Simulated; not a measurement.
LaNi₂: reading a single point

```
Ni La
1.0
     0.00000    3.70980    3.70980
     3.70980    0.00000    3.70980
     3.70980    3.70980    0.00000
Ni La
4 2
Direct
  0.62500 0.62500 0.62500
  0.12500 0.62500 0.62500
  0.62500 0.62500 0.12500
  0.62500 0.12500 0.62500
  0.00000 0.00000 0.00000
  0.25000 0.25000 0.25000
```

The numbers come from plane-wave PAW DFT: PBE, no spin polarisation, 420 eV, 8×8×8 Γ-centred k points, fermi-dirac occupations (width 0.0297 eV). Nothing was relaxed.

Give the Bader charges.

Bader charges in e: La +1.07, Ni -0.54. In the mean La gives up most and Ni takes most.

What is the formation energy?

-0.31 eV an atom against the elements' usual phases (free molecules for gases, crystals otherwise, with no correction for O₂ or N₂), so it is bound against them; other compounds may still compete. Relaxing would lower it.

Is the cell too large or too small?

The pressure is -1.7 GPa (compression positive), so with the atoms held at these fractions the cell would first shrink.

Is there a gap?

It is a metal, with about 3.7 states/eV a cell as the mean within 0.25 eV of the Fermi level, mostly Ni d (49 %), La d (23 %) and La s (14 %).

Describe some of the short contacts.

Ni–Ni at 2.62 Å: least valence density 0.27 e/Å³ and ELF 0.30 there. Ni–La at 3.08 Å: least valence density 0.18 e/Å³ and ELF 0.18 there. La–La at 3.21 Å: least valence density 0.15 e/Å³ and ELF 0.06 there. These are pseudo-fields; inside the PAW spheres they differ from the all-electron ones.

Origin: a known structure type with other elements, at an estimated volume, so it need not be a known compound. Caveats: no spin polarisation, so a magnetic state may lie lower; f levels without a U or exact exchange are poorly placed.

Timing: the run behind this (6 atoms in its input) took 24 s of wall time on one thread (processor not recorded). The program was a development build.
